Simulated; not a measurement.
These are results of an electronic-structure code, DFT PBE, scalar-relativistic, plane waves, PAW, not measurements. All cells share a 420 eV cutoff and Γ-centred k meshes spaced at most about 0.3 Å⁻¹ (about 0.25 or finer for metals, 2π included). Collinear spin in cells that started with moments and kept them past the coarse steps, no spin elsewhere.

Each of these unrelaxed guesses is relaxed in cell and atoms within its symmetry. A guess keeps its type if space group and coordination stay and the shape of the cell changes little (axis ratios within about 15 %, angles within 6°); the volume may change.

1. La2TiF (collinear spin from parallel moments)

```
CELL_PARAMETERS angstrom
4.11373 0.00000 0.00000
0.00000 4.11373 0.00000
0.00000 0.00000 5.34411
ATOMIC_POSITIONS crystal
La 0.50000 0.00000 0.37596
La 0.00000 0.50000 0.37596
Ti 0.00000 0.00000 0.79715
F 0.00000 0.00000 0.15547
```

2. TeF

```
CELL_PARAMETERS angstrom
0.00000 3.00680 3.00680
3.00680 0.00000 3.00680
3.00680 3.00680 0.00000
ATOMIC_POSITIONS crystal
Te 0.00000 0.00000 0.00000
F 0.50000 0.50000 0.50000
```

3. RbB2Ru

```
CELL_PARAMETERS angstrom
3.86727 0.00000 0.00000
0.00000 3.86727 0.00000
0.00000 0.00000 5.49166
ATOMIC_POSITIONS crystal
Rb 0.50000 0.50000 0.50000
B 0.00000 0.50000 0.00000
B 0.50000 0.00000 0.00000
Ru 0.50000 0.50000 0.00000
```

4. Te5W

```
CELL_PARAMETERS angstrom
6.68644 0.00000 0.00000
-3.34322 5.79063 0.00000
0.00000 0.00000 6.02776
ATOMIC_POSITIONS crystal
Te 0.67738 0.00000 0.50000
Te 0.00000 0.67738 0.50000
Te 0.32262 0.32262 0.50000
Te 0.33333 0.66667 0.00000
Te 0.66667 0.33333 0.00000
W 0.00000 0.00000 0.00000
```

5. AlGa3Sb4

```
CELL_PARAMETERS angstrom
4.06198 0.00000 0.00000
-2.03099 3.51778 0.00000
0.00000 0.00000 13.41226
ATOMIC_POSITIONS crystal
Al 0.33333 0.66667 0.50034
Ga 0.66667 0.33333 0.25034
Ga 0.66667 0.33333 0.75034
Ga 0.33333 0.66667 0.00034
Sb 0.66667 0.33333 0.43711
Sb 0.66667 0.33333 0.93711
Sb 0.33333 0.66667 0.18711
Sb 0.33333 0.66667 0.68711
```

Question: Which guesses survive the relaxation?

Answer: Guesses 2, 3 and 5 keep their type.

```csv
guess,kept,start group,end group,V start (Å³/atom),V end,"b/a and c/a, end over start",nearest neighbours start,nearest neighbours end
1,no,P4mm,P4/mmm,22.6,28.2,-,"F 1, La 2, Ti 1","F 2, La 2, Ti 2"
2,yes,Fm-3m,Fm-3m,27.2,20.7,"1.00, 1.00","F 6, Te 6","F 6, Te 6"
3,yes,P4/mmm,P4/mmm,20.5,25.2,"1.00, 1.10","B 2, Rb 2, Ru 4","B 2, Rb 2, Ru 4"
4,no,P-62m,P-62m,38.9,33.2,"1.00, 0.43","Te 12, W 12","Te 2/8, W 6"
5,yes,P3m1,P3m1,24.0,30.0,"1.00, 1.00","Al 4, Ga 4, Sb 4","Al 4, Ga 4, Sb 4"
```

Neighbours count within 15 % of an atom's shortest distance; end groups are read at 0.02 Å (0.05 Å in metals).

No dispersion correction is applied, so the spacing and binding between layers, chains or molecules are poorly described (Te5W P-62m). These runs have no spin–orbit coupling, which can matter for Sb, Te and W. In TeF Fm-3m an odd number of electrons in the primitive cell allows no gap without spin; a larger cell or a magnetic state could open one. A magnetic state wasn't ruled out in cells without spin, among them TeF Fm-3m. Cells relaxed within their symmetry can be saddle points.

In counts of neighbours, a slash parts the counts of unlike sites.

Time and hardware: 5 of the runs behind this (PBE cell relaxation; inputs of 2 to 8 atoms) took 27 s to 5.1 min of wall time each (median 4.2 min), on one thread of Arm Neoverse V2 or Intel Xeon 6975P-C (Granite Rapids). Launch command: `dft run input.yaml --threads 1 --pin off --max-ram 2560MiB --backend cpu --events-out ev --progress --plain --runs-dir out`. The hosts were shared, and the program was a development build.
